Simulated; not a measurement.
This is a band-structure calculation with a PAW code on an ordered 8-atom cell of AlBSb2 on the zincblende lattice (Pmn2_1); the level of theory is PBE. Cell and atoms come from a relaxation with r2SCAN.

Input file:
```yaml
crystal:
  lattice:
    - [3.9999498314, 0.0, 0.0]
    - [0.0, 8.1855919668, 0.0]
    - [0.0, 0.0, 5.7047511704]
  atoms:
    - { symbol: B, position: [0.0, 0.6036926024, 0.006070116] }
    - { symbol: Sb, position: [0.5, 0.6018598065, 0.7816028485] }
    - { symbol: B, position: [0.5, 0.3963073976, 0.506070116] }
    - { symbol: Sb, position: [0.0, 0.3981401935, 0.2816028485] }
    - { symbol: Al, position: [0.0, 0.1354462095, 0.0016636931] }
    - { symbol: Sb, position: [0.5, 0.1546078271, 0.7106633424] }
    - { symbol: Al, position: [0.5, 0.8645537905, 0.5016636931] }
    - { symbol: Sb, position: [0.0, 0.8453921729, 0.2106633424] }
kpoints:
  mp_grid: { grid: [6, 4, 4] }
  band_path:
    path:
      - [[0.0, 0.0, 0.0], [0.5, 0.0, 0.0], [0.5, 0.5, 0.0], [0.0, 0.5, 0.0], [0.0, 0.0, 0.0], [0.0, 0.0, 0.5], [0.5, 0.0, 0.5], [0.5, 0.5, 0.5], [0.0, 0.5, 0.5], [0.0, 0.0, 0.5]]
      - [[0.5, 0.0, 0.0], [0.5, 0.0, 0.5]]
      - [[0.0, 0.5, 0.0], [0.0, 0.5, 0.5]]
      - [[0.5, 0.5, 0.0], [0.5, 0.5, 0.5]]
    npoints: 10
hamiltonian:
  xc: pbe
scf:
  occupations: { method: fermi_dirac, width: 0.02 }
  n_extra_bands: 6
output:
  forces: true
  stress: true
  eigenvalues: true
  write_density: true
  write_potential: true
  elf: true
  volumetric_format: npy
```

Run as `dft run input.yaml --threads 4 --pin off --max-ram 6451MiB --backend cpu --events-out ev --progress --plain --runs-dir out`. Wall time 23 s on 4 threads of Arm Neoverse V1, on a shared host; peak host memory 0.89 GiB.

The log, with set-up remarks and timings taken out:
```
scf.n_extra_bands = 6 over 36 filled bands (N_el = 72.0): the run solves 42 bands
Functional definition: PBE
Crystal: 8 atoms, lattice volume = 186.785 Å³
Basis set: ecut = 420 eV, 3661 PW (Γ)
Symmetry: 4 space group operations
Space group: Pmn21 (ITA 31)
k-points: 36 of 96 (time reversal used)
SCF converged after 7 iterations
Free energy (F): -27323.011053 eV
Fermi energy:    8.623857 eV
--- Forces (eV/Å), atoms counted from 1 ---
  atom   1  B       0.00000      0.00412    -0.03873
  atom   2  Sb      0.00000    -0.03557      0.06775
  atom   3  B       0.00000    -0.00412    -0.03873
  atom   4  Sb      0.00000      0.03557      0.06775
  atom   5  Al      0.00000    -0.00735      0.05162
  atom   6  Sb      0.00000      0.06409    -0.08062
  atom   7  Al      0.00000      0.00735      0.05162
  atom   8  Sb      0.00000    -0.06409    -0.08062
--- Stress (GPa, compression-positive) ---
        1.123054       0.000000       0.000000
        0.000000       1.169481       0.000000
        0.000000       0.000000       1.159292
  P = ⅓ Tr σ = 1.1506 GPa (11.506 kbar)
--- Band table (eV; the first three rows and the last of 36) ---
  k-point 0: bands = […, 5.3604, 6.5570, 7.2753, 7.9497, 8.0332, 8.4673, 8.8207, 8.9462, 9.3736, 10.2804, …]
  k-point 1: bands = […, 5.8930, 6.3746, 6.4977, 7.2871, 7.3535, 7.9425, 8.7927, 9.4672, 9.5056, 10.4333, …]
  k-point 2: bands = […, 5.9662, 5.9662, 6.9175, 6.9175, 7.5375, 7.5375, 8.8311, 8.8311, 10.0205, 10.0205, …]
  k-point 35: bands = […, 4.7187, 4.7187, 5.9266, 5.9266, 6.0678, 6.0678, 10.5210, 10.5210, 10.7086, 10.7086, …]
```

The rows of the band table are 0: (0, 0, 0) = Γ, 1: (0, 0, 1/4), 2: (0, 0, -1/2) = Z, 35: (-1/2, -1/2, -1/2) = R.

Levels along the path, in eV from the valence top (v1 is the last filled band, c1 the first empty one):
```csv
point,distance (1/Å),v3,v2,v1,c1,c2,c3
Γ,0.00,-0.52,-0.43,0.00,0.35,0.48,0.91
·,0.39,-2.58,-1.90,-0.81,0.77,1.53,1.79
X,0.79,-3.09,-1.71,-1.71,0.60,0.60,0.69
·,0.98,-3.13,-2.20,-2.20,0.82,0.82,1.16
S,1.17,-3.13,-2.66,-2.66,1.38,1.38,2.03
·,1.56,-2.24,-2.20,-1.75,0.81,1.26,2.38
Y,1.95,-1.64,-0.76,-0.08,0.56,1.12,2.01
·,2.15,-0.95,-0.89,-0.03,0.50,1.06,1.32
Γ,2.34,-0.52,-0.43,0.00,0.35,0.48,0.91
·,2.61,-1.18,-1.11,-0.52,0.33,1.00,1.04
Z,2.89,-1.55,-0.93,-0.93,0.36,0.36,1.55
·,3.28,-2.22,-1.88,-1.88,1.46,1.46,2.40
U,3.67,-1.68,-1.64,-1.64,0.70,0.70,2.84
·,3.87,-2.46,-1.89,-1.89,1.45,1.45,2.53
R,4.06,-2.54,-2.40,-2.40,2.05,2.05,2.24
·,4.45,-2.03,-1.45,-1.45,1.74,1.74,2.37
T,4.84,-1.79,-1.01,-1.01,1.19,1.19,2.49
·,5.04,-1.67,-0.97,-0.97,0.81,0.81,1.99
Z,5.23,-1.55,-0.93,-0.93,0.36,0.36,1.55
X,5.23,-3.09,-1.71,-1.71,0.60,0.60,0.69
·,5.45,-2.98,-1.69,-1.69,1.22,1.22,1.36
·,5.72,-1.74,-1.65,-1.65,0.76,0.76,2.78
U,5.78,-1.68,-1.64,-1.64,0.70,0.70,2.84
Y,5.78,-1.64,-0.76,-0.08,0.56,1.12,2.01
·,5.94,-1.38,-0.92,-0.21,0.64,0.81,1.79
·,6.22,-1.21,-1.16,-0.79,1.07,1.08,2.20
T,6.33,-1.79,-1.01,-1.01,1.19,1.19,2.49
S,6.33,-3.13,-2.66,-2.66,1.38,1.38,2.03
·,6.44,-3.06,-2.52,-2.52,1.21,1.21,1.66
·,6.71,-2.60,-2.33,-2.33,1.38,1.38,1.83
R,6.88,-2.54,-2.40,-2.40,2.05,2.05,2.24
```

Planar averages along the third cell vector, from rho_z.tsv and v_z.tsv (valence density with its augmentation; electrostatic potential energy of an electron, of which only differences have a meaning):
```csv
z (Å),ρ (e/Å³),v_es (eV)
0.00,0.167,5.21
0.14,0.172,5.09
0.43,0.206,4.88
0.57,0.241,4.80
0.71,0.305,4.64
0.86,0.409,4.40
1.14,0.673,3.92
1.28,0.759,3.79
1.43,0.782,3.78
1.57,0.737,3.90
1.85,0.495,4.48
2.00,0.366,4.84
2.14,0.274,5.17
2.28,0.221,5.39
2.57,0.178,5.42
2.71,0.169,5.33
2.85,0.167,5.21
2.99,0.172,5.09
3.28,0.206,4.88
3.42,0.241,4.80
3.57,0.305,4.64
3.71,0.409,4.40
3.99,0.673,3.92
4.14,0.759,3.79
4.28,0.782,3.78
4.42,0.737,3.90
4.71,0.495,4.48
4.85,0.366,4.84
4.99,0.274,5.17
5.13,0.221,5.39
5.42,0.178,5.42
5.56,0.169,5.33
```

The PBE gap is indirect, 0.29 eV (Γ to Γ–Z (0.30 of the way from Γ)), below the direct gap of 0.35 eV at Γ. The gap is the least over the mesh and the extra points. The mean pressure at these positions is +1.15 GPa, compression counted positive. The largest force is 0.10 eV/Å.

(Calculated; spin-unpolarised; the phase may be known or hypothetical.)

Spin-orbit coupling is left out, which matters wherever the heavy atoms make up the band edges.
